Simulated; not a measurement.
Level of theory: DFT PBE, scalar-relativistic, plane waves, PAW. Settings: cutoff 420 eV, Γ-centred meshes spaced at most about 0.3 Å⁻¹, and about 0.25 Å⁻¹ or finer for metals (2π included), Gaussian smearing. No spin polarisation.

All energies are static (0 K, no zero-point motion).

Problem. Order these relaxed structures of W₃N₂ by energy, lowest first, with the energy over the lowest of them.
A. Space group P-62m (No. 189), hexagonal, a = 5.556 Å, c = 2.726 Å. W is surrounded by 2 N at 1.94 Å, 2 W at 2.73 Å and 2 W at 2.94 Å; around N lie 3 W at 1.94 Å.
B. Space group P-3m1 (No. 164), trigonal, a = 3.030 Å, c = 9.991 Å. W on a site of symmetry -3m is surrounded by 6 W at 2.84 Å and 6 W at 3.03 Å; around W on a site of symmetry 3m lie 3 N at 1.98 Å and 3 W at 2.84 Å; around N lie 3 W at 1.98 Å.

Solution. B (0 meV/atom), A (545 meV/atom). Counting N atoms around W (those within 1.25 times the shortest such distance or 1.15 times the sum of covalent radii, 1.27 where that leaves under three; the shortest distance is added where it exceeds 1.18 times the sum of covalent radii; a slash parts the counts of unlike sites): B has W 3/6 from 3.6 Å; A has W 2. Both come from invented guesses. Even the lowest of the cells shown lies +0.07 eV/atom against the elements.

Spin–orbit coupling, which can matter for W, is left out. Cells relaxed within their symmetry can be saddle points. Some structure types and database cells were kept out of the candidates from the start, so a known form may be missing.
